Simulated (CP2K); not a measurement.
# ZrAs (P6mm) in CP2K: a series of runs, part 2 of 3

CP2K 2026.2. Earlier steps stand in the parts before.

### 3 Projected density of states, LDA+U

zras_pdos.inp

```
&GLOBAL
  PROJECT zras_pdos
  RUN_TYPE ENERGY_FORCE
  PRINT_LEVEL LOW
&END GLOBAL
&FORCE_EVAL
  METHOD QS
  STRESS_TENSOR ANALYTICAL
  &DFT
    BASIS_SET_FILE_NAME BASIS_MOLOPT
    POTENTIAL_FILE_NAME GTH_POTENTIALS
    PLUS_U_METHOD MULLIKEN
    &MGRID
      CUTOFF 450
      REL_CUTOFF 60
      NGRIDS 5
    &END MGRID
    &QS
      METHOD GPW
      EPS_DEFAULT 1.0E-10
    &END QS
    &KPOINTS
      SCHEME MONKHORST-PACK 8 8 4
      GAMMA_CENTERED T
      SYMMETRY T
      SYMMETRY_BACKEND SPGLIB
    &END KPOINTS
    &SCF
      SCF_GUESS ATOMIC
      EPS_SCF 1.0E-6
      MAX_SCF 100
      ADDED_MOS 13
      CHOLESKY OFF
      EPS_EIGVAL 1.0E-7
      &DIAGONALIZATION ON
        ALGORITHM STANDARD
      &END DIAGONALIZATION
      &MIXING ON
        METHOD BROYDEN_MIXING
        ALPHA 0.4
        BETA 1.5
        NBUFFER 8
      &END MIXING
      &SMEAR ON
        METHOD FERMI_DIRAC
        ELECTRONIC_TEMPERATURE [K] 580.226
      &END SMEAR
    &END SCF
    &XC
      &XC_FUNCTIONAL
        &LDA_X
        &END LDA_X
        &LDA_C_PW
        &END LDA_C_PW
      &END XC_FUNCTIONAL
    &END XC
    &PRINT
      &KPOINTS ON
      &END KPOINTS
      &MULLIKEN ON
      &END MULLIKEN
      &MO ON
        ENERGIES T
        OCCUPATION_NUMBERS T
        &EACH
          QS_SCF 0
        &END EACH
        ADD_LAST NUMERIC
      &END MO
      &DOS ON
        &PDOS
          COMPONENTS T
        &END PDOS
        &CURVE
          ENERGY_UNIT EV
          ENERGY_ZERO ABSOLUTE
          &BROADEN
            TYPE LORENTZIAN
            WIDTH [eV] 0.1
          &END BROADEN
        &END CURVE
        DELTA_E 0.001837
      &END DOS
    &END PRINT
  &END DFT
  &SUBSYS
    &CELL
      A 2.9485508000 0.0000000000 0.0000000000
      B -1.4742754000 2.5535199000 0.0000000000
      C 0.0000000000 0.0000000000 5.8100822700
      PERIODIC XYZ
    &END CELL
    &COORD
      Zr  0.0000000000 0.0000000000 2.2579658234
      As  0.0000000000 0.0000000000 5.7292327093
    &END COORD
    &KIND Zr
      BASIS_SET DZVP-MOLOPT-SR-GTH-q12
      POTENTIAL GTH-PADE-q12
      &DFT_PLUS_U
        L 2
        U_MINUS_J [eV] 2.0
      &END DFT_PLUS_U
    &END KIND
    &KIND As
      BASIS_SET DZVP-MOLOPT-SR-GTH-q5
      POTENTIAL GTH-PADE-q5
    &END KIND
    &PRINT
      &ATOMIC_COORDINATES ON
      &END ATOMIC_COORDINATES
      &CELL ON
      &END CELL
    &END PRINT
  &END SUBSYS
  &PRINT
    &FORCES ON
    &END FORCES
    &STRESS_TENSOR ON
    &END STRESS_TENSOR
  &END PRINT
&END FORCE_EVAL
```

Potentials or basis: GTH_POTENTIALS Zr GTH-PADE-q12, As GTH-PADE-q5; DZVP-MOLOPT-SR-GTH basis.

Started as:

```
> OMP_NUM_THREADS=1 cp2k.psmp -i zras_pdos.inp -o zras_pdos.out
```

zras_pdos.out:

```text

 CP2K| version string:                                       CP2K version 2026.2
 CP2K| Input file name                                             zras_pdos.inp

 GLOBAL| Force Environment number                                              1
 GLOBAL| Basis set file name                                        BASIS_MOLOPT
 GLOBAL| Potential file name                                      GTH_POTENTIALS
 GLOBAL| MM Potential file name                                     MM_POTENTIAL
 GLOBAL| Coordinate file name                                      __STD_INPUT__
 GLOBAL| Method name                                                        CP2K
 GLOBAL| Project name                                                  zras_pdos
 GLOBAL| Run type                                                   ENERGY_FORCE
 GLOBAL| FFT library                                                       FFTW3
[... 6 lines left out ...]
 GLOBAL| Total number of message passing processes                             1
 GLOBAL| Number of threads for this process                                    1
 GLOBAL| CPU model name                          AMD EPYC 9R45 96-Core Processor

 CELL| Volume [angstrom^3]:                                            43.745173
 CELL| Vector a [angstrom]:       2.949     0.000     0.000   |a| =     2.948551
 CELL| Vector b [angstrom]:      -1.474     2.554     0.000   |b| =     2.948551
 CELL| Vector c [angstrom]:       0.000     0.000     5.810   |c| =     5.810082
 CELL| Angle (b,c), alpha [degree]:                                    90.000000
 CELL| Angle (a,c), beta  [degree]:                                    90.000000
 CELL| Angle (a,b), gamma [degree]:                                   120.000000
 CELL| Numerically orthorhombic:                                              NO
 CELL| Periodicity                                                           XYZ

[... 550 lines left out ...]
 [... the levels of further k-points ...]

   Calculate DOS at iteration step                                   0
   Using a  8  8  4 MONKHORST-PACK grid

   Calculate DOS at iteration step                                   0
   Using a  8  8  4 MONKHORST-PACK grid

   Calculate k-point PDOS at iteration step                          0

 *** WARNING in qs_pdos.F:1187 :: State-resolved k-point PDOS output is ***
 *** not implemented yet                                                ***

 !-----------------------------------------------------------------------------!
                     Mulliken Population Analysis

 #  Atom  Element  Kind  Atomic population                           Net charge
       1     Zr       1         11.836896                              0.163104
       2     As       2          5.163104                             -0.163104
 # Total charge                             17.000000                 -0.000000

 !-----------------------------------------------------------------------------!

 ENERGY| Total FORCE_EVAL ( QS ) energy [hartree]            -53.444463444389449

 FORCES| Atomic forces [hartree/bohr]
 FORCES|   Atom     x               y               z               |f|
 FORCES|      1 -2.16167434E-15 -7.88419754E-15  8.59632231E-02   8.59632231E-02
 FORCES|      2  1.46432757E-15  1.74550355E-15 -8.59680093E-02   8.59680093E-02
 FORCES| Sum    -6.97346775E-16 -6.13869399E-15 -4.78620145E-06
 FORCES| Total atomic force                                       4.78620145E-06

 STRESS| Analytical stress tensor [bar]
 STRESS|                        x                   y                   z
 STRESS|      x        7.11941590071E+04  -2.02027875501E+02  -1.12758239683E-09
 STRESS|      y       -2.02027875501E+02   7.14069256807E+04   1.09785914106E-09
 STRESS|      z       -1.12758239683E-09   1.09785914106E-09   2.03962470065E+05
 STRESS| 1/3 Trace                                             1.15521184918E+05
 STRESS| Determinant                                           1.03688711049E+15

 STRESS| Eigenvectors and eigenvalues of the analytical stress tensor [bar]
 STRESS|                        1                   2                   3
 STRESS| Eigenvalues   7.10722165310E+04   7.15288681568E+04   2.03962470065E+05
 STRESS|      x           0.856133099992     -0.516755372588     -0.000000000000
 STRESS|      y           0.516755372588      0.856133099992      0.000000000000
 STRESS|      z           0.000000000000     -0.000000000000      1.000000000000
```

dos:

```text
# DOS at iteration step i = 0
# E(Fermi) =     0.322591 a.u. =     8.778160 eV
# E(HOCO)  =     0.363006 a.u. =     9.877890 eV
# Energy zero: ABSOLUTE
# Lorentzian broadening, FWHM = 0.00367493 a.u. = 0.100000 eV
#  Energy[eV]       Density     Occupation
-16.21668 0.00774 0.01547
-16.16670 0.00742 0.01485
-16.11671 0.00713 0.01426
-16.06672 0.00685 0.01370
-16.01673 0.00659 0.01318
-15.96675 0.00635 0.01269
[... 733 lines left out ...]
20.72394 0.47992 0.00000
20.77393 0.43831 0.00000
```

It took 35 s on 1 thread of AMD EPYC 9R45 (Zen 5), shared host; peak memory 0.32 GiB.

Results:

| Item | Value |
| --- | --- |
| Free energy | -1454.2978 eV |
| Largest force | 4.421 eV/Å |
| Band gap on the k mesh | none (metal or under the smearing width) |
| Mulliken charges | Zr +0.16; As -0.16 e |

Forces on the atoms (eV/Å):
```
Zr   0.000  0.000  4.420
As   0.000  0.000 -4.421
```

Levels at points of the mesh, in eV from the Fermi level:
```
           k point  band 5  band 6  band 7  band 8  band 9  band 10  band 11  band 12
(0.00, 0.00, 0.00)  -13.44   -4.19   -3.69    0.50    1.38     1.39     3.56     3.56
(0.00, 0.00, 0.50)  -13.28   -5.71   -3.09    1.38    1.39     2.52     3.37     3.37
(0.00, 0.50, 0.00)   -9.80   -5.74   -2.56   -1.10   -0.67     1.49     3.36     3.91
(0.00, 0.50, 0.50)   -9.62   -5.93   -2.79   -1.85    0.33     1.23     2.25     4.94
```

States per cell in windows of 1 eV (zero at the Fermi level; states under -8 eV left out):
| from (eV) | total |
| --- | --- |
| -8.0 | 0.01 |
| -7.0 | 0.02 |
| -6.0 | 0.50 |
| -5.0 | 0.83 |
| -4.0 | 0.80 |
| -3.0 | 1.94 |
| -2.0 | 1.41 |
| -1.0 | 1.54 |
| 0.0 | 2.04 |
| 1.0 | 1.82 |
| 2.0 | 1.29 |
| 3.0 | 1.51 |
| 4.0 | 1.22 |
| 5.0 | 1.45 |
| 6.0 | 0.78 |
| 7.0 | 0.59 |

Caveat: Mulliken charges move with the basis; this program's U acts on Mulliken populations of all basis functions of the shell, so it isn't the U of plane-wave codes; energies scatter by some meV and the pressure isn't listed; the basis of atomic orbitals isn't converged, which shifts pressures, moduli and gaps; U without spin polarisation on a metal has little footing; the U is typed as a test and isn't derived for this compound; forces of over 1 eV/Å show positions far from the minimum, so gaps and moduli don't describe the material at rest.

### 4 Projected density of states, LDA+U

Changes to zras_pdos.inp since step 3:

```diff
@@ -101,3 +101,3 @@
         L 2
-        U_MINUS_J [eV] 2.0
+        U_MINUS_J [eV] 4.0
       &END DFT_PLUS_U
```

Started as:

```
> OMP_NUM_THREADS=1 cp2k.psmp -i zras_pdos.inp -o zras_pdos.out
```

Run time: 39 s. Hardware: 1 thread of AMD EPYC 9R45 (Zen 5), shared host; peak memory 0.32 GiB.

The run converged. Its results:

| Item | Value |
| --- | --- |
| Free energy | -1452.7422 eV |
| Largest force | 4.295 eV/Å |
| Band gap on the k mesh | none (metal or under the smearing width) |
| Mulliken charges | Zr +0.20; As -0.20 e |

Forces on the atoms (eV/Å):
```
Zr   0.000  0.000  4.295
As   0.000  0.000 -4.295
```

Levels at points of the mesh, in eV from the Fermi level:
```csv
k point,band 5,band 6,band 7,band 8,band 9,band 10,band 11,band 12
"(0.00, 0.00, 0.00)",-13.48,-4.47,-3.83,0.62,1.51,1.54,3.61,3.61
"(0.00, 0.00, 0.50)",-13.31,-5.94,-3.15,1.52,1.55,2.36,3.39,3.40
"(0.00, 0.50, 0.00)",-9.83,-5.76,-2.49,-0.83,-0.76,1.51,3.31,3.54
"(0.00, 0.50, 0.50)",-9.66,-5.94,-2.83,-1.88,0.73,1.23,1.96,5.11
```

States per cell in windows of 0.5 eV (zero at the Fermi level; states under -8 eV left out):
```tsv
from (eV)	total
-8.0	0.00
-7.5	0.00
-7.0	0.01
-6.5	0.02
-6.0	0.13
-5.5	0.41
-5.0	0.33
-4.5	0.49
-4.0	0.28
-3.5	0.52
-3.0	0.93
-2.5	1.04
-2.0	0.82
-1.5	0.50
-1.0	0.23
-0.5	1.22
0.0	1.16
0.5	0.89
1.0	0.81
1.5	0.94
2.0	0.98
2.5	0.38
3.0	0.81
3.5	0.51
4.0	0.56
4.5	0.66
5.0	1.10
5.5	0.41
6.0	0.50
6.5	0.40
7.0	0.39
7.5	0.19
```

Caveat: Mulliken charges move with the basis; this program's U acts on Mulliken populations of all basis functions of the shell, so it isn't the U of plane-wave codes; energies scatter by some meV and the pressure isn't listed; the basis of atomic orbitals isn't converged, which shifts pressures, moduli and gaps; U without spin polarisation on a metal has little footing; the U is typed as a test and isn't derived for this compound; forces of over 1 eV/Å show positions far from the minimum, so gaps and moduli don't describe the material at rest.

### 5 Projected density of states, LDA+U

Changes to zras_pdos.inp since step 4:

```diff
@@ -101,3 +101,3 @@
         L 2
-        U_MINUS_J [eV] 4.0
+        U_MINUS_J [eV] 6.0
       &END DFT_PLUS_U
```

Started as:

```
> OMP_NUM_THREADS=1 cp2k.psmp -i zras_pdos.inp -o zras_pdos.out
```

Wall time 34 s (1 thread of AMD EPYC 9R45 (Zen 5), shared host); peak memory 0.32 GiB.

Results (log left out):

* Free energy: -1451.3622 eV
* Largest force: 4.101 eV/Å
* Band gap on the k mesh: none (metal or under the smearing width)
* Mulliken charges: Zr +0.24; As -0.24 e

Forces in eV/Å, atoms in the order of the input:
```
Zr   0.000  0.000  4.101
As   0.000  0.000 -4.101
```

Levels at points of the mesh, in eV from the Fermi level:
```tsv
k point	band 4	band 5	band 6	band 7	band 8	band 9	band 10	band 11	band 12	band 13
(0.00, 0.00, 0.00)	-28.03	-13.50	-4.74	-3.98	0.71	1.72	1.76	3.69	3.69	6.54
(0.00, 0.00, 0.50)	-28.03	-13.33	-6.18	-3.21	1.72	1.76	2.16	3.44	3.44	6.94
(0.00, 0.50, 0.00)	-28.38	-9.86	-5.77	-2.43	-0.85	-0.56	1.54	3.18	3.23	4.73
(0.00, 0.50, 0.50)	-28.38	-9.68	-5.94	-2.89	-1.89	1.09	1.24	1.73	5.29	6.34
```

States per cell in windows of 1 eV (zero at the Fermi level; states under -8 eV left out):
```tsv
from (eV)	total
-8.0	0.01
-7.0	0.04
-6.0	0.63
-5.0	0.84
-4.0	0.93
-3.0	1.85
-2.0	1.19
-1.0	1.53
0.0	1.84
1.0	2.00
2.0	1.15
3.0	1.24
4.0	1.15
5.0	1.57
6.0	1.03
7.0	0.60
```

Caveat: Mulliken charges move with the basis; this program's U acts on Mulliken populations of all basis functions of the shell, so it isn't the U of plane-wave codes; energies scatter by some meV and the pressure isn't listed; the basis of atomic orbitals isn't converged, which shifts pressures, moduli and gaps; U without spin polarisation on a metal has little footing; the U is typed as a test and isn't derived for this compound; forces of over 1 eV/Å show positions far from the minimum, so gaps and moduli don't describe the material at rest.

[end of part 2 of 3]
